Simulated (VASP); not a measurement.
Input of a VASP 6.6.1 run:

The input INCAR:

```
  ALGO = Fast
  EDIFF = 1E-6
  ENCUT = 520
  GGA = PE
  ISIF = 2
  ISMEAR = -1
  LASPH = True
  LCHARG = False
  LREAL = Auto
  LWAVE = False
  NBANDS = 46
  NELM = 100
  PREC = Accurate
  SIGMA = 0.02
```

Contents of KPOINTS:

```
k-points
0
Gamma
  2 2 2
```

File POSCAR:

```
BeTe
1.0
    6.7301189675      0.0000000000      0.0000000000
    0.0000000000      6.7301189675      0.0000000000
    0.0000000000      0.0000000000      6.7301189675
Be Te
8 8
Direct
    0.0140921729      0.0092463447      0.0034531336
    0.0156639133     -0.0255465023      0.5035829257
    0.0143801321      0.5251131543     -0.0028746892
    0.0203015728      0.5155862796      0.5068090202
    0.5100140156      0.0084563141     -0.0229682418
    0.4797444169      0.0009363876      0.5178704889
    0.5016593342      0.4930230827      0.0046340934
    0.5107343595      0.5064592493      0.5059773856
    0.2544109559      0.2540544986      0.2443815641
    0.2459862906      0.2454675776      0.7484965755
    0.2470896886      0.7523803107      0.2543035284
    0.2457874828      0.7470942229      0.7557509792
    0.7480505210      0.2507732788      0.2455745594
    0.7493525782      0.2514850047      0.7582262698
    0.7524789717      0.7501577646      0.2458345845
    0.7473753472      0.7475673200      0.7480610706
```

Potentials or basis: VASP PAW PBE potentials, release 64 (Be, Te).

Command:

```bash
$ cat potpaw_PBE.64/Be/POTCAR potpaw_PBE.64/Te/POTCAR > POTCAR
$ mpirun -np 1 vasp_std > vasp.out
```

Problem. What does it give for the band gap on the k mesh?

Solution. None (metal or under the smearing width).

Problem. Predict the pressure.

Solution. -1.0 GPa.

Problem. What does it give for the largest force?

Solution. 0.787 eV/Å.

Stress tensor (GPa, compression positive):
```
-1.03  0.11  0.03
 0.11 -0.80 -0.09
 0.03 -0.09 -1.27
```

Caveat: the k mesh is coarse (spacing up to 0.47 Å⁻¹), so the values aren't converged. Spin-orbit coupling is left out, which matters for the levels of Te.

Time and hardware: the PBE single point behind this (16 atoms in its input) took 71 s on one MPI rank of Intel Xeon 6975P-C (Granite Rapids). The host was shared with other jobs, which can slow a run.
